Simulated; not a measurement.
**Relaxing lanthanum (A15)**

Level of theory: DFT, LDA (PW92), plane waves (420 eV) with PAW, scalar-relativistic. The PAW files were generated under PBE, with cores re-solved for the functional.

k-point mesh 4×4×4, Fermi-Dirac smearing 0.1 eV, no spin polarisation. Cell and atoms relax.

Starting structure:

```yaml
crystal:
  lattice:
    - [6.6892978819, 0.0, 0.0]
    - [0.0, 6.6892978819, 0.0]
    - [0.0, 0.0, 6.6892978819]
  atoms:
    - { symbol: La, position: [0.0, 0.0, 0.0] }
    - { symbol: La, position: [0.5, 0.5, 0.5] }
    - { symbol: La, position: [0.25, 0.0, 0.5] }
    - { symbol: La, position: [0.75, 0.0, 0.5] }
    - { symbol: La, position: [0.5, 0.25, 0.0] }
    - { symbol: La, position: [0.5, 0.75, 0.0] }
    - { symbol: La, position: [0.0, 0.5, 0.25] }
    - { symbol: La, position: [0.0, 0.5, 0.75] }
hamiltonian:
  xc: lda
  pseudopotentials:
    kind: paw
    paw:
      La: "pseudopotentials/La.paw"
basis:
  ecutwfc: 420
  fft_grid_basis: typed
kpoints:
  mp_grid: { grid: [4, 4, 4], shift: [0, 0, 0] }
magnetization:
  spin_polarized: false
scf:
  occupations: { method: fermi_dirac, width: 0.1 }
relax:
  max_steps: 60
  f_tol: 0.01
  cell: {}
output:
  write_density: true
  write_potential: true
  elf: true
  volumetric_format: npy
```

Question: The pressure at the start is -3.7 GPa. By how much does the volume change?

Answer: From 37.42 to 32.07 Å³ per atom, -14.3 %. The final cell has a = 6.354 Å.

Question: How much energy does the relaxation gain?

Answer: 68.0 meV per atom.

Path of the relaxation (the plane waves are chosen anew near the end, which can shift the energy a little):

| step | E − E(final) (meV/atom) | V (Å³/atom) | P (GPa) | max force (eV/Å) |
| --- | --- | --- | --- | --- |
| 0 | 67.97 | 37.416 | -3.71 | 0.000 |
| 1 | 4.91 | 33.417 | -1.15 | 0.000 |
| 2 | -0.02 | 31.897 | 0.15 | 0.000 |
| 3 | -0.10 | 32.067 | -0.01 | 0.000 |
| 4 | 0.00 | 32.067 | -0.01 | 0.000 |

Cost: the run behind this (8 atoms in its input) took 20 s (wall time) on 4 threads of Arm Neoverse V1, with a peak memory of 0.85 GiB. Launch command: `dft run input.yaml --threads 4 --pin off --max-ram 8192MiB --backend cpu --events-out ev --progress --plain --runs-dir out`. The host was shared with other jobs. The program was a development build.
